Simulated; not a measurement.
Method: DFT PBE, scalar-relativistic, plane waves, PAW. All cells share a 420 eV cutoff and Γ-centred k meshes spaced about 0.3 Å⁻¹ or finer (0.25 for metals, 2π included). No spin polarisation.

A search over trial structures of TaH gave this relaxed cell.

```
Ta H
1.0
     1.75412   -2.41753    0.00000
     1.75412    2.41753    0.00000
     0.00000    0.00000    4.88009
Ta H
2 2
Direct
  0.00000 0.50000 0.00000
  0.50000 0.00000 0.50000
  0.00000 0.00000 0.25000
  0.00000 0.00000 0.75000
```

**Question.** Is it a true minimum?

**Answer.** As far as tested, yes. The phonons on a 4×4×2 q mesh of the computed 4-atom cell show no imaginary mode. (Phonon run: 12×12×8 k mesh, Gaussian smearing of 0.10 eV.) After random moves of the atoms it relaxes back. The optical modes at Γ run from 112 to 1480 cm⁻¹, and the highest mode on the mesh lies at 1483 cm⁻¹. Ta is surrounded by 4 H at 1.93 Å and 8 Ta at 2.99–3.01 Å; H is surrounded by 4 Ta at 1.93 Å. The phonon run warned that its eigensolver hadn't fully converged.

These runs have no spin–orbit coupling, which can matter for Ta. Phonons of metals hang on the k mesh and the smearing.

Wall time of the runs, where recorded: PBE cell relaxation (4 atoms), 46 s on one thread; PBE phonon run, 19 min on 3 threads. They ran on AMD EPYC 7R43 (Zen 3). Each time covers all that its run computed. The hosts were shared with other jobs. The program was a development build.
